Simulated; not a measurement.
# Formation energy and levels of the substitutional impurity Sc_Si in Si3N4 (P6_3/m)

Aim: at which Fermi levels does Sc_Si in Si3N4 (P6_3/m) change its charge? The model is a cell of 126 host atoms with 1 Si taken out and 1 Sc put in.

Main program and level: unnamed code; place-levels on PBEsol runs: charge-transition levels and formation energies with image-charge correction and potential alignment at the atomic sites; PAW set soft_1.

### 1. Set-up

The cell holds 126 atoms: 53 Si, 72 N and 1 Sc. Cell: a = 13.206 Å, b = 13.206 Å, c = 8.731 Å, α = 90.0°, β = 90.0°, γ = 120.0°. It derives from Si3N4 (space group P6_3/m). Nearest the centre at fractional (0.353, 0.473, 0.583): Sc44 at 0.00 Å, N62 at 1.73 Å, N113 at 1.74 Å, N71 at 1.74 Å, N67 at 1.74 Å, Si86 at 2.91 Å, Si2 at 2.91 Å, Si56 at 3.00 Å.

The host's dielectric constants go in as inputs: (4.29, 4.29, 4.37) for the electrons alone, (8.29, 8.29, 8.25) with the ions, from a response run on this crystal (DFPT, PBEsol) at that run's own cell.

The cell's shortest repeat is 8.7 Å.

### 2. The runs of each charge state

A transition level is the Fermi level at which two charge states cost the same, so each charge needs its own total energy, at its own relaxed structure.

Random displacements of about 0.05 Å break the site symmetry at the start, so that the relaxation can reach a distorted minimum if there is one. Forces are taken at one point at (¼, ¼, ¼). The cell holds 2 electrons more than the neutral one, with a uniform background that keeps it neutral on the whole. The electron count is odd, so at least one spin is unpaired; this run locks the moment at 1 μB.

The sampling was tested on the host first: at the k-points planned (1x1x1 shifted 0.25 0.25 0.25) its energy lies 0.000 eV an atom from the dense-mesh value, under the bound of 0.02 eV set for this test; that bounds the host's error, not the defect's.

One state's input; the others differ in charge, spin, start and seed, and in occupations where the table says so.

The input, qm2_M1.relax/input.yaml:

```yaml
crystal:
  lattice:
    - [11.43668588, 6.60297367, 0.0]
    - [-11.43668588, 6.60297367, 0.0]
    - [0.0, 0.0, 8.73076733]
  atoms:
    - { symbol: Si, position: [0.01950046, 0.80655545, 0.25] }
    - { symbol: Si, position: [0.3528338, 0.47322211, 0.25] }
    - { symbol: Si, position: [0.68616713, 0.13988878, 0.25] }
    - { symbol: Si, position: [0.21294502, 0.01950046, 0.08333333] }
    - { symbol: Si, position: [0.54627835, 0.68616713, 0.08333333] }
    - { symbol: Si, position: [0.87961168, 0.3528338, 0.08333333] }
    - { symbol: Si, position: [0.13988878, 0.45372165, 0.08333333] }
    - { symbol: Si, position: [0.47322211, 0.12038832, 0.08333333] }
    - { symbol: Si, position: [0.80655545, 0.78705498, 0.08333333] }
    - { symbol: Si, position: [0.19344455, 0.21294502, 0.25] }
    - { symbol: Si, position: [0.52677789, 0.87961168, 0.25] }
    - { symbol: Si, position: [0.86011122, 0.54627835, 0.25] }
    - { symbol: Si, position: [0.12038832, 0.6471662, 0.25] }
    - { symbol: Si, position: [0.45372165, 0.31383287, 0.25] }
    - { symbol: Si, position: [0.78705498, 0.98049954, 0.25] }
    - { symbol: Si, position: [0.31383287, 0.86011122, 0.08333333] }
    - { symbol: Si, position: [0.6471662, 0.52677789, 0.08333333] }
    - { symbol: Si, position: [0.98049954, 0.19344455, 0.08333333] }
    - { symbol: "N", position: [0.0, 0.66666667, 0.25] }
    - { symbol: "N", position: [0.33333333, 0.33333333, 0.25] }
    - { symbol: "N", position: [0.66666667, 0.0, 0.25] }
    - { symbol: "N", position: [0.0, 0.33333333, 0.08333333] }
    - { symbol: "N", position: [0.33333333, 0.0, 0.08333333] }
    - { symbol: "N", position: [0.66666667, 0.66666667, 0.08333333] }
    - { symbol: "N", position: [0.21345843, 0.45653274, 0.25] }
    - { symbol: "N", position: [0.54679176, 0.12319941, 0.25] }
    - { symbol: "N", position: [0.8801251, 0.78986608, 0.25] }
    - { symbol: "N", position: [0.09025902, 0.8801251, 0.08333333] }
    - { symbol: "N", position: [0.42359235, 0.54679176, 0.08333333] }
    - { symbol: "N", position: [0.75692569, 0.21345843, 0.08333333] }
    - { symbol: "N", position: [0.12319941, 0.57640765, 0.08333333] }
    - { symbol: "N", position: [0.45653274, 0.24307431, 0.08333333] }
    - { symbol: "N", position: [0.78986608, 0.90974098, 0.08333333] }
    - { symbol: "N", position: [0.21013392, 0.09025902, 0.25] }
    - { symbol: "N", position: [0.54346726, 0.75692569, 0.25] }
    - { symbol: "N", position: [0.87680059, 0.42359235, 0.25] }
    - { symbol: "N", position: [0.1198749, 0.21013392, 0.08333333] }
    - { symbol: "N", position: [0.45320824, 0.87680059, 0.08333333] }
    - { symbol: "N", position: [0.78654157, 0.54346726, 0.08333333] }
    - { symbol: "N", position: [0.24307431, 0.78654157, 0.25] }
    - { symbol: "N", position: [0.57640765, 0.45320824, 0.25] }
    - { symbol: "N", position: [0.90974098, 0.1198749, 0.25] }
    - { symbol: Si, position: [0.01950046, 0.80655545, 0.58333333] }
    - { symbol: Sc, position: [0.3528338, 0.47322211, 0.58333333], spin: 1.0 }
    - { symbol: Si, position: [0.68616713, 0.13988878, 0.58333333] }
    - { symbol: Si, position: [0.21294502, 0.01950046, 0.41666667] }
    - { symbol: Si, position: [0.54627835, 0.68616713, 0.41666667] }
    - { symbol: Si, position: [0.87961168, 0.3528338, 0.41666667] }
    - { symbol: Si, position: [0.13988878, 0.45372165, 0.41666667] }
    - { symbol: Si, position: [0.47322211, 0.12038832, 0.41666667] }
    - { symbol: Si, position: [0.80655545, 0.78705498, 0.41666667] }
    - { symbol: Si, position: [0.19344455, 0.21294502, 0.58333333] }
    - { symbol: Si, position: [0.52677789, 0.87961168, 0.58333333] }
    - { symbol: Si, position: [0.86011122, 0.54627835, 0.58333333] }
    - { symbol: Si, position: [0.12038832, 0.6471662, 0.58333333] }
    - { symbol: Si, position: [0.45372165, 0.31383287, 0.58333333] }
    - { symbol: Si, position: [0.78705498, 0.98049954, 0.58333333] }
    - { symbol: Si, position: [0.31383287, 0.86011122, 0.41666667] }
    - { symbol: Si, position: [0.6471662, 0.52677789, 0.41666667] }
    - { symbol: Si, position: [0.98049954, 0.19344455, 0.41666667] }
    - { symbol: "N", position: [0.0, 0.66666667, 0.58333333] }
    - { symbol: "N", position: [0.33333333, 0.33333333, 0.58333333] }
    - { symbol: "N", position: [0.66666667, 0.0, 0.58333333] }
    - { symbol: "N", position: [0.0, 0.33333333, 0.41666667] }
    - { symbol: "N", position: [0.33333333, 0.0, 0.41666667] }
    - { symbol: "N", position: [0.66666667, 0.66666667, 0.41666667] }
    - { symbol: "N", position: [0.21345843, 0.45653274, 0.58333333] }
    - { symbol: "N", position: [0.54679176, 0.12319941, 0.58333333] }
    - { symbol: "N", position: [0.8801251, 0.78986608, 0.58333333] }
    - { symbol: "N", position: [0.09025902, 0.8801251, 0.41666667] }
    - { symbol: "N", position: [0.42359235, 0.54679176, 0.41666667] }
    - { symbol: "N", position: [0.75692569, 0.21345843, 0.41666667] }
    - { symbol: "N", position: [0.12319941, 0.57640765, 0.41666667] }
    - { symbol: "N", position: [0.45653274, 0.24307431, 0.41666667] }
    - { symbol: "N", position: [0.78986608, 0.90974098, 0.41666667] }
    - { symbol: "N", position: [0.21013392, 0.09025902, 0.58333333] }
    - { symbol: "N", position: [0.54346726, 0.75692569, 0.58333333] }
    - { symbol: "N", position: [0.87680059, 0.42359235, 0.58333333] }
    - { symbol: "N", position: [0.1198749, 0.21013392, 0.41666667] }
    - { symbol: "N", position: [0.45320824, 0.87680059, 0.41666667] }
    - { symbol: "N", position: [0.78654157, 0.54346726, 0.41666667] }
    - { symbol: "N", position: [0.24307431, 0.78654157, 0.58333333] }
    - { symbol: "N", position: [0.57640765, 0.45320824, 0.58333333] }
    - { symbol: "N", position: [0.90974098, 0.1198749, 0.58333333] }
    - { symbol: Si, position: [0.01950046, 0.80655545, 0.91666667] }
    - { symbol: Si, position: [0.3528338, 0.47322211, 0.91666667] }
    - { symbol: Si, position: [0.68616713, 0.13988878, 0.91666667] }
    - { symbol: Si, position: [0.21294502, 0.01950046, 0.75] }
    - { symbol: Si, position: [0.54627835, 0.68616713, 0.75] }
    - { symbol: Si, position: [0.87961168, 0.3528338, 0.75] }
    - { symbol: Si, position: [0.13988878, 0.45372165, 0.75] }
    - { symbol: Si, position: [0.47322211, 0.12038832, 0.75] }
    - { symbol: Si, position: [0.80655545, 0.78705498, 0.75] }
    - { symbol: Si, position: [0.19344455, 0.21294502, 0.91666667] }
    - { symbol: Si, position: [0.52677789, 0.87961168, 0.91666667] }
    - { symbol: Si, position: [0.86011122, 0.54627835, 0.91666667] }
    - { symbol: Si, position: [0.12038832, 0.6471662, 0.91666667] }
    - { symbol: Si, position: [0.45372165, 0.31383287, 0.91666667] }
    - { symbol: Si, position: [0.78705498, 0.98049954, 0.91666667] }
    - { symbol: Si, position: [0.31383287, 0.86011122, 0.75] }
    - { symbol: Si, position: [0.6471662, 0.52677789, 0.75] }
    - { symbol: Si, position: [0.98049954, 0.19344455, 0.75] }
    - { symbol: "N", position: [0.0, 0.66666667, 0.91666667] }
    - { symbol: "N", position: [0.33333333, 0.33333333, 0.91666667] }
    - { symbol: "N", position: [0.66666667, 0.0, 0.91666667] }
    - { symbol: "N", position: [0.0, 0.33333333, 0.75] }
    - { symbol: "N", position: [0.33333333, 0.0, 0.75] }
    - { symbol: "N", position: [0.66666667, 0.66666667, 0.75] }
    - { symbol: "N", position: [0.21345843, 0.45653274, 0.91666667] }
    - { symbol: "N", position: [0.54679176, 0.12319941, 0.91666667] }
    - { symbol: "N", position: [0.8801251, 0.78986608, 0.91666667] }
    - { symbol: "N", position: [0.09025902, 0.8801251, 0.75] }
    - { symbol: "N", position: [0.42359235, 0.54679176, 0.75] }
    - { symbol: "N", position: [0.75692569, 0.21345843, 0.75] }
    - { symbol: "N", position: [0.12319941, 0.57640765, 0.75] }
    - { symbol: "N", position: [0.45653274, 0.24307431, 0.75] }
    - { symbol: "N", position: [0.78986608, 0.90974098, 0.75] }
    - { symbol: "N", position: [0.21013392, 0.09025902, 0.91666667] }
    - { symbol: "N", position: [0.54346726, 0.75692569, 0.91666667] }
    - { symbol: "N", position: [0.87680059, 0.42359235, 0.91666667] }
    - { symbol: "N", position: [0.1198749, 0.21013392, 0.75] }
    - { symbol: "N", position: [0.45320824, 0.87680059, 0.75] }
    - { symbol: "N", position: [0.78654157, 0.54346726, 0.75] }
    - { symbol: "N", position: [0.24307431, 0.78654157, 0.91666667] }
    - { symbol: "N", position: [0.57640765, 0.45320824, 0.91666667] }
    - { symbol: "N", position: [0.90974098, 0.1198749, 0.91666667] }
  host:
    repeats: [1, 1, 3]
    atoms:
      - { symbol: Si, position: [0.01950046, 0.80655545, 0.75] }
      - { symbol: Si, position: [0.3528338, 0.47322211, 0.75] }
      # ... 40 more atoms of the perfect host
total_charge: -2
basis:
  ecutwfc: 420
  xc_grid: 2
hamiltonian:
  xc: pbesol
  pseudopotentials: { kind: paw, paw: { folder: soft_1 }, xc_functional: pbe }
kpoints:
  mp_grid: { grid: [1, 1, 1], shift: [0.25, 0.25, 0.25] }
magnetization:
  spin_polarized: true
  initial_magnetization: 1
  spin_locking: { lock_magnetization: hard }
scf:
  occupations: { method: fixed }
  max_iter: 100
output:
  forces: true
  charged_corrections:
    epsilon: [4.29, 4.29, 4.37]
    static_epsilon: [8.29, 8.29, 8.25]
    defect_position: [0.352834, 0.473222, 0.583333]
relax:
  f_tol: 0.02
  max_steps: 80
  random_displacement: { amplitude: 0.05, seed: 2225 }
checkpoint:
  write: "../qm2_M1.relax.run"
  compress: false
  write_wavefunctions: true
  write_every: 100000
```

Run with:

```bash
$ dft run input.yaml --threads 8 --pin off --max-ram 15073MiB --backend cpu --events-out ev --progress --plain --runs-dir out
```

Defect states can disperse in a cell of this size, so the energy is taken again at a 2×2×2 shifted mesh, on the relaxed structure.

The run of this state that the levels use, under PBEsol:

The input, qm2_M1.point/input.yaml:

```yaml
crystal:
  checkpoint: "../qm2_M1.relax.run"
  host: checkpoint
total_charge: -2
basis:
  ecutwfc: 420
  xc_grid: 2
hamiltonian:
  xc: pbesol
  pseudopotentials: { kind: paw, paw: { folder: soft_1 }, xc_functional: pbe }
kpoints:
  mp_grid: { grid: [2, 2, 2], shift: [0.5, 0.5, 0.5] }
magnetization:
  spin_polarized: true
  initial_magnetization: 1
  spin_locking: { lock_magnetization: hard }
scf:
  occupations: { method: fermi_dirac, width: 0.01 }
  max_iter: 100
output:
  forces: true
  eigenvalues: true
  charged_corrections:
    epsilon: [4.29, 4.29, 4.37]
    static_epsilon: [8.29, 8.29, 8.25]
    defect_position: [0.352834, 0.473222, 0.583333]
  eigenstates: { localisation: true }
  populations: true
  efg: {}
  band_densities: [{ bands: [v1, v1] }, { bands: [c1, c1] }]
  write_density: true
  write_potential: true
  volumetric_format: npy
checkpoint:
  read: "../qm2_M1.relax.run"
  write: "../qm2_M1.point.run"
  compress: false
  write_wavefunctions: false
  write_every: 100000
```

Relaxations under PBEsol at one point at (¼, ¼, ¼); times on 8 threads of Arm Neoverse V2, shared host:

| charge | moment (μB) | occupations | outcome | steps | largest displacement against the far atoms (Å) | time |
| --- | --- | --- | --- | --- | --- | --- |
| −2 | 1 | fixed | converged | 12 | 0.32 | 4.7 min |
| −1 | 0 | fixed | converged | 7 | 0.27 | 86 s |

Single points under PBEsol at a 2×2×2 shifted mesh; times on 8 threads of Arm Neoverse V2, shared host:

| charge | moment (μB) | occupations | outcome | time |
| --- | --- | --- | --- | --- |
| −2 | 1 | fermi-dirac | converged | 3.3 min |
| −1 | 0 | fermi-dirac | converged | 96 s |

Distances (Å) from Sc44 to the nearest atoms after relaxation with PBEsol:

| charge | moment (μB) | 1. | 2. | 3. | 4. | 5. | 6. |
| --- | --- | --- | --- | --- | --- | --- | --- |
| −2 | 1 | N 1.97 | N 1.97 | N 2.02 | N 2.10 | N 2.73 | Si 2.90 |
| −1 | 0 | N 1.97 | N 1.97 | N 1.98 | N 2.00 | N 2.91 | Si 2.94 |

[end of part 1 of 2]

[Logs are printed without paths, hosts, clocks, repeated set-up lines and the standing remarks that a program may print on its own settings, such as how far it seeks lower states.]

[Hosts, paths, dates, database ids (printed as entryN), source tags and the programs' standing remarks are cut or masked in the printed files.]

[Where a table of states has a column of steps, it counts the stored structures, which are thinned; the runs took as many ionic steps or more.]

[A defect's name tells the site on which it was built; relaxed atoms can leave that site.]

[For some hosts the program warned that the k-mesh of the response run may be too coarse for force constants and the static dielectric constant; such warnings are not shown here.]
